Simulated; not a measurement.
Start of a relaxation of Al2B3Sb5:

Space group I-4m2 (No. 119). a = 3.870 Å, b = 3.870 Å, c = 27.363 Å, α = 90.00°, β = 90.00°, γ = 90.00°
```tsv
atom	site	symmetry	x	y	z
Al	4f	2mm.	0.0000	0.5000	0.0500
B	4f	2mm.	0.5000	0.0000	0.1500
B	2c	-4m2	0.0000	0.5000	0.2500
Sb	4e	2mm.	0.5000	0.5000	0.3000
Sb	4e	2mm.	0.5000	0.5000	0.1000
Sb	2a	-4m2	0.0000	0.0000	0.0000
```

Method: DFT PBE, scalar-relativistic, plane waves, PAW. Cutoff 420 eV, Gaussian smearing, Γ-centred meshes. Cell and atoms relax first on a coarse mesh and then on a finer one. In between, the cell is made exact in the group found at 0.06 Å. In metals the finer mesh still leaves noise of several meV/atom or more. The steps can't lower the symmetry of their start. No spin polarisation.

A guess keeps its type if space group and coordination stay and the shape of the cell changes little (axis ratios within about 15 %, angles within 6°); the volume may change.

Task: Does this structure survive the relaxation?

Result: It keeps its type. The symmetry stays I-4m2 (No. 119). The volume per atom grows by 10.5 %, from 20.5 to 22.6 Å³. The shortest distance goes from 2.37 Å (Al–Sb and B–Sb) to 2.35 Å (B–Sb). The ratio c/a of the conventional cell changes by a factor of 1.03. Counting neighbours within 15 % of an atom's shortest distance, the start has Al 4, B 4, Sb 4 and the end Al 4, B 4, Sb 4.

The last run used a 14×14×14 mesh for its 10-atom cell and Gaussian smearing of 0.10 eV. Spin–orbit coupling, which can matter for Sb, is left out. Symmetry constrained the relaxation, so the result can be a saddle point.

Wall time of the runs with 10 atoms in the input, where recorded: PBE single point, 8.3 s; PBE cell relaxation (2 runs), 71 s to 5.8 min each. They ran on 4 threads of Arm Neoverse V2. Launch command: `dft run input.yaml --threads 4 --pin off --max-ram 8192MiB --backend cpu --events-out ev --progress --plain --runs-dir out`. Each time covers all that its run computed. The hosts were shared, and the program was a development build.
